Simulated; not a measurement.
Theory: DFT PBE, scalar-relativistic, plane waves, PAW. All cells share a 420 eV cutoff and Γ-centred k meshes spaced at most about 0.3 Å⁻¹ (about 0.25 or finer for metals, 2π included). No spin polarisation.

Each guess is relaxed in cell and atoms at zero pressure, on a coarse mesh first where it starts far from rest and then on a converged one. The steps can't lower the symmetry of the start, but it can rise. Energies are static (0 K, no zero-point motion).

Two unrelaxed guesses for Zr3F2:

Guess 1.

Space group R32:H (No. 155). a = 5.645 Å, b = 5.645 Å, c = 7.011 Å, α = 90.00°, β = 90.00°, γ = 120.00°
| atom | site | symmetry | x | y | z |
| --- | --- | --- | --- | --- | --- |
| Zr | 9e | .2 | 0.3333 | 0.4116 | 0.1667 |
| F | 6c | 3. | 0.3333 | 0.6667 | 0.9188 |

Guess 2.

Space group I4/mmm (No. 139). a = 5.518 Å, b = 5.518 Å, c = 5.191 Å, α = 90.00°, β = 90.00°, γ = 90.00°
```tsv
atom	site	symmetry	x	y	z
Zr	4d	-4m2	0.0000	0.5000	0.2500
Zr	2b	4/mmm	0.0000	0.0000	0.5000
F	4e	4mm	0.0000	0.0000	0.1707
```

Problem. Do they relax into the same structure? If not, which is lower?

Solution. No. Guess 1 ends lower, by 99 meV/atom. Guess 1: R32 at 12.9 Å³/atom → R32 at 17.1 Å³/atom; Guess 2: I4/mmm at 15.8 Å³/atom → I4/mmm at 17.8 Å³/atom. Counting F atoms around Zr (those within 1.25 times the shortest such distance or 1.15 times the sum of covalent radii; a plus sign parts nearer from farther groups; a slash parts the counts of unlike sites), the end of guess 1 has Zr 2+2 and the end of guess 2 has Zr 2/4. End of guess 1. Conventional cell: a = 5.546 Å, c = 9.643 Å. Zr has 2 F at 2.35 Å, 2 F at 2.58 Å and 8 Zr at 3.12–3.36 Å; around F lie 3 Zr at 2.35 Å and 3 Zr at 2.58 Å. End of guess 2. Conventional cell: a = 4.800 Å, c = 7.728 Å. Zr on a site of symmetry -4m2 is surrounded by 4 F at 2.42 Å and 4 Zr at 3.08 Å; Zr on a site of symmetry 4/mmm has 2 F at 2.22 Å and 8 Zr at 3.08 Å; F has 1 Zr at 2.22 Å and 4 Zr at 2.42 Å.

Ends held by symmetry can be saddle points. Neither end is the lowest form computed: that has space group R-3c (No. 167) and lies 268 meV/atom below the better end. Some candidate types were left out of the draw beforehand, so a known form may be missing.
